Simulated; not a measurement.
This run works on a generated trial structure, not on a known crystal.

Input and command of a plane-wave DFT calculation:

```yaml
crystal:
  lattice:
    - [2.7800724854, 0.0, 0.0]
    - [-1.3900362427, 2.4076133967, 0.0]
    - [0.0, 0.0, 13.0407974782]
  atoms:
    - { symbol: Al, position: [0.6666666667, 0.3333333333, 0.9011766777] }
    - { symbol: Al, position: [0.6666666667, 0.3333333333, 0.0988233223] }
    - { symbol: V, position: [0.6666666667, 0.3333333333, 0.7017127986] }
    - { symbol: V, position: [0.6666666667, 0.3333333333, 0.2982872014] }
    - { symbol: V, position: [0.6666666667, 0.3333333333, 0.5] }
    - { symbol: "N", position: [0.3333333333, 0.6666666667, 0.8029717529] }
    - { symbol: "N", position: [0.3333333333, 0.6666666667, 0.0] }
    - { symbol: "N", position: [0.3333333333, 0.6666666667, 0.1970282471] }
    - { symbol: "N", position: [0.3333333333, 0.6666666667, 0.3987636617] }
    - { symbol: "N", position: [0.3333333333, 0.6666666667, 0.6012363383] }
basis:
  ecutwfc: 420
kpoints:
  mp_grid: { grid: [18, 18, 4] }
hamiltonian:
  xc: pbe
scf:
  occupations: { method: gaussian, width: 0.1 }
output:
  forces: true
  stress: true
  eigenvalues: true
  write_density: true
  write_potential: true
  elf: true
  volumetric_format: npy
relax:
  adjacent_minimum: "off"
  f_tol: 0.01
  max_steps: 80
  cell: { stress_tol: 0.05 }
```

```bash
dft run input.yaml --threads 1 --pin off --max-ram 2560MiB --backend cpu --events-out ev --progress --plain --runs-dir out
```

Processor: Intel(R) Xeon(R) Processor @ 2.50GHz (Skylake/Cascade Lake), 1 thread, on a host shared with other jobs.

Estimate time, memory and problem size.

About 6.3 min, peak memory 0.62 GiB. It solves 45 bands at 111 k points (after reduction by symmetry) with about 1723 plane waves (on the last cell), in 35 SCF iterations over 5 ionic steps.
